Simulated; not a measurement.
Two states of FeI2

```xyz
3
Lattice="3.9731 0.0000 0.0000 0.1227 6.6846 0.0000 0.0000 0.0000 19.2852" Properties=species:S:1:pos:R:3 pbc="T T T"
Fe    1.0955    6.6808    9.6403
I     3.0504    1.6239   10.7852
I     3.1825    5.0100    8.5000
```

Single point with r2SCAN, with U_eff = 3.23 eV on Fe d (all-electron-ortho-atomic projectors), dipole correction along c. Cutoff 500 eV, PAW datasets, 5×3×1 (shifted by 0, 0.5, 0 steps) k mesh, cold filling (width 0.0401 eV).

State A: no moments (no spin polarisation). State B: Fe1 up (collinear spin).

Q: Compare the two self-consistent states.

A: State B is lower by 1303.8 meV an atom at zero smearing.

| state | free energy (meV/atom) | largest moment in a small sphere (μB) | net moment (μB/cell) | gap on mesh (eV) | pressure (GPa) | largest force (eV/Å) |
| --- | --- | --- | --- | --- | --- | --- |
| A | 1303.8 | 0.00 | 0.00 | 1.51 | -1.1 | 1.67 |
| B | 0.0 | 3.66 | 4.00 | 2.08 | -0.4 | 0.77 |

Origin: a slab in vacuum, so it need not be a known compound. Caveats: the exchange-correlation potential is rough where the density is thin; an odd or shifted mesh can miss the band edges, so this level's true gap may be smaller; no spin-orbit coupling, which can shift this gap by tenths of an eV; gaps of Fe, Co and Ni magnets come out low on these datasets; stress is the mean over slab and vacuum; atoms or cell far from equilibrium.

Of two timed runs behind this (inputs of 3 atoms), the shorter took 88 s of wall time and the longer 3.4 min, on one thread (processor not recorded). The program was a development build.
